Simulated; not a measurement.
Level of theory: DFT PBE, scalar-relativistic, plane waves, PAW. Settings: cutoff 420 eV, Γ-centred meshes spaced at most about 0.3 Å⁻¹, and about 0.25 Å⁻¹ or finer for metals (2π included), Gaussian smearing. No spin polarisation.

Each guess is relaxed in cell and atoms at zero pressure, on a coarse mesh first where it starts far from rest and then on a converged one. The steps can't lower the symmetry of the start, but it can rise. Energies are static (0 K, no zero-point motion).

Two unrelaxed guesses for CaSi2N3:

A.

```
Ca Si N
1.0
     4.05406    0.00000    0.00000
    -2.02703    3.51092    0.00000
     0.00000    0.00000    6.18795
Ca Si N
1 2 3
Direct
  0.00000 0.00000 0.00424
  0.33333 0.66667 0.46451
  0.66667 0.33333 0.46451
  0.50000 0.00000 0.02607
  0.00000 0.50000 0.02607
  0.50000 0.50000 0.02607
```

B.

```
Ca Si N
1.0
     5.44034    0.00000    0.00000
    -2.72017    4.71147    0.00000
     0.00000    0.00000    3.18941
Ca Si N
1 2 3
Direct
  0.00000 0.00000 0.50000
  0.66667 0.33333 0.50000
  0.33333 0.66667 0.50000
  0.00000 0.50000 0.00000
  0.50000 0.50000 0.00000
  0.50000 0.00000 0.00000
```

Question: Do they relax into the same structure? If not, which is lower?

Answer: No. A ends lower, by 0.59 eV/atom. A: P6mm at 14.7 Å³/atom → P6/mmm at 18.7 Å³/atom; B: P6/mmm at 13.6 Å³/atom → P6/mmm at 10.2 Å³/atom. The shortest distance is 1.63 Å (Si–N) in the end of A and 1.99 Å (Si–N) in the end of B. End of A. Conventional cell: a = 5.657 Å, c = 4.058 Å. Ca is surrounded by 6 N at 2.83 Å and 6 Si at 3.27 Å; Si is surrounded by 3 N at 1.63 Å, 3 Ca at 3.27 Å and 3 Si at 3.27 Å; N is surrounded by 2 Si at 1.63 Å, 2 Ca at 2.83 Å and 4 N at 2.83 Å. End of B. Conventional cell: a = 5.201 Å, c = 2.605 Å. Ca is surrounded by 2 Ca at 2.60 Å, 12 N at 2.91 Å and 6 Si at 3.00 Å; around Si lie 6 N at 1.99 Å, 2 Si at 2.60 Å, 3 Si at 3.00 Å and 3 Ca at 3.00 Å; N has 4 Si at 1.99 Å, 6 N at 2.60 Å and 4 Ca at 2.91 Å.

Ends held by symmetry can be saddle points. In P6/mmm at 18.7 Å³/atom, P6/mmm at 10.2 Å³/atom an odd number of electrons in the primitive cell allows no gap without spin; a larger cell or a magnetic state could open one. A magnetic state wasn't ruled out in cells without spin, among them P6/mmm at 18.7 Å³/atom, P6/mmm at 10.2 Å³/atom.
